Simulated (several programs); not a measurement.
## Many methods on one cell: In3GaP4 (ordering on zincblende)

In3GaP4, ordered on the zincblende lattice (I-42m) with 8 atoms a cell, relaxed with r2SCAN in the unnamed code, was computed with several methods. Space group I-42m (No. 121), tetragonal; conventional cell a = 5.794 Å, c = 11.568 Å, 24.27 Å³ an atom. Around Ga lie 4 P at 2.38 Å; around P lie 1 Ga at 2.38 Å and 3 In at 2.55–2.57 Å; around In lie 4 P at 2.55 Å; around In lie 4 P at 2.57 Å. The cell comes from a prototype generator: it can be a known phase or a hypothetical one. Spin polarisation is off.

```cif
data_structure
_symmetry_space_group_name_H-M 'I-42m'
_symmetry_Int_Tables_number 121
_cell_length_a 5.7937
_cell_length_b 5.7937
_cell_length_c 11.5681
_cell_angle_alpha 90.000
_cell_angle_beta 90.000
_cell_angle_gamma 90.000
_cell_volume 388.30
loop_
_atom_site_label
_atom_site_type_symbol
_atom_site_symmetry_multiplicity
_atom_site_Wyckoff_symbol
_atom_site_fract_x
_atom_site_fract_y
_atom_site_fract_z
_atom_site_occupancy
Ga1 Ga 2 a 0.00000 0.00000 0.00000 1
P1 P 8 i 0.23633 0.23633 0.11956 1
In1 In 4 d 0.00000 0.50000 0.25000 1
In2 In 2 b 0.50000 0.50000 0.00000 1
```

Gaps and times are for a single point on this cell; volume and bulk modulus come from each method's own relaxation or energy curve at fixed shape, which is too stiff where a cell has free coordinates or axes. Times are rough, from shared hosts (Arm Neoverse V1; Arm Neoverse V2), and each method has its own mesh and cell size. A double dagger marks a value from a curve with shape and coordinates held. PM7 (MOPAC): levels, charges or heat of formation failed a check of plausibility, so no values are given. PM6 (MOPAC), PM7 (MOPAC), GFN2-xTB (tblite) treat a cluster of cells at its zone centre, which samples few k points: where these miss a band edge, the gap comes out too large for that reason alone. Gaps from k meshes are read at a limited set of points (mesh, symmetry points, PBE's band edges), so each method's own least gap may be somewhat smaller. xTB and the PM methods were fitted mostly to molecules, and can miss a solid's gap by electronvolts. Minimal bases can be far off for gaps. Times of the plane-wave rungs are withheld (a dash), since they come from other jobs, hosts and meshes; the meshes of hybrids and Hartree-Fock don't converge their gaps to the digits shown. GLLB-SC's gap includes the derivative discontinuity. d marks a direct gap, i an indirect one (no mark: not told apart), a dash a value that wasn't computed or didn't pass its checks.

```json
{"method": "light PBE (260 eV, its own mesh)", "kind": "light plane-wave", "gap (eV)": "0.84 d", "own volume (Å³/atom)": "–", "bulk modulus (GPa)": "–", "atoms computed": "8", "processor time": "4.5 s"}
{"method": "PM7 (MOPAC)", "kind": "semi-empirical", "gap (eV)": "–", "own volume (Å³/atom)": "–", "bulk modulus (GPa)": "–", "atoms computed": "cluster", "processor time": "–"}
{"method": "GFN2-xTB (tblite)", "kind": "tight binding", "gap (eV)": "0.56", "own volume (Å³/atom)": "–", "bulk modulus (GPa)": "–", "atoms computed": "cluster", "processor time": "–"}
{"method": "PM6 (MOPAC)", "kind": "semi-empirical", "gap (eV)": "7.63", "own volume (Å³/atom)": "–", "bulk modulus (GPa)": "–", "atoms computed": "cluster", "processor time": "–"}
{"method": "PBE/SZV (CP2K)", "kind": "small basis", "gap (eV)": "1.08 d", "own volume (Å³/atom)": "26.16‡", "bulk modulus (GPa)": "61‡", "atoms computed": "8", "processor time": "–"}
{"method": "PBE", "kind": "semilocal", "gap (eV)": "0.80 d", "own volume (Å³/atom)": "24.92", "bulk modulus (GPa)": "63‡", "atoms computed": "8", "processor time": "–"}
{"method": "r2SCAN", "kind": "semilocal", "gap (eV)": "1.25 d", "own volume (Å³/atom)": "24.27", "bulk modulus (GPa)": "73‡", "atoms computed": "8", "processor time": "–"}
{"method": "PBE/DZVP (CP2K)", "kind": "small basis", "gap (eV)": "0.76 d", "own volume (Å³/atom)": "25.11‡", "bulk modulus (GPa)": "63‡", "atoms computed": "8", "processor time": "–"}
{"method": "GLLB-SC (GPAW)", "kind": "model potential", "gap (eV)": "1.64", "own volume (Å³/atom)": "–", "bulk modulus (GPa)": "–", "atoms computed": "8", "processor time": "–"}
{"method": "PBE+SOC", "kind": "semilocal", "gap (eV)": "0.77 d", "own volume (Å³/atom)": "–", "bulk modulus (GPa)": "–", "atoms computed": "8", "processor time": "–"}
{"method": "HSE06", "kind": "hybrid", "gap (eV)": "1.60 d", "own volume (Å³/atom)": "–", "bulk modulus (GPa)": "–", "atoms computed": "8", "processor time": "–"}
{"method": "PBE0", "kind": "hybrid", "gap (eV)": "2.20 d", "own volume (Å³/atom)": "–", "bulk modulus (GPa)": "–", "atoms computed": "8", "processor time": "–"}
```

Against HSE06 (1.60 eV) the nearest gap at the points sampled is that of GLLB-SC (GPAW) (+0.04 eV) and the farthest that of PM6 (MOPAC) (+6.02 eV). HSE06 is only a yardstick of convenience, and nearness to it can be luck.

Volumes against r2SCAN's: PBE +2.7 %.

Runs without a result: GFN1-xTB (tblite) (single point).

Only the rows marked +SOC include spin-orbit coupling.
